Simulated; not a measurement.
## Formation energy of CaIn

```
Ca In
1.0
     3.86334    0.00000    0.00000
     0.00000    3.86334    0.00000
     0.00000    0.00000    3.86334
Ca In
1 1
Direct
  0.00000 0.00000 0.00000
  0.50000 0.50000 0.50000
```

The cell comes from a relaxation on PAW files under the same functional, begun from a database entry that needn't be the ground state.

All numbers are PBE results (scalar-relativistic) from the program, with a Γ-centred 11×11×11 k mesh, Fermi–Dirac smearing of 0.05 eV, no spin polarisation. Methods: LAPW: all electrons, basis error target 0.5 meV/atom; PAW: frozen-core files, cutoff 420 eV; norm-conserving: pseudopotentials, cutoff 952 eV.

The elements are taken as Ca fcc, In bct, each relaxed on PAW files under the same functional and computed by the same method as the compound; zero-point and thermal terms are left out.

The norm-conserving files are those that the library serves for this functional.

(1) Give the formation energy by each method, with the residual pressure at this cell and the LAPW gap.

(2) Give the LAPW value for one formula unit in kJ/mol.

Results:

(1) 

```tsv
method	ΔE(formation) (eV/atom)	P at this cell (GPa)	gap (eV)
LAPW	-0.477	0.00	0.00
PAW	-0.477	0.00	–
norm-conserving	-0.475	0.01	–
```

(2) -0.477 eV/atom × 2 atoms × 96.485 kJ/(mol·eV) = -92.0 kJ/mol, at zero temperature and without zero-point motion.

Cost: 3 timed runs behind this (inputs of 2 atoms) took 2.7 to 14 s of wall time each, on one thread of AMD EPYC 7R43 (Zen 3). Launch command: `dft run input.yaml --threads 1 --pin off --max-ram 2048MiB --backend cpu --events-out ev --progress --plain --runs-dir out`. The hosts were shared, so the times are rough. The program was a development build.
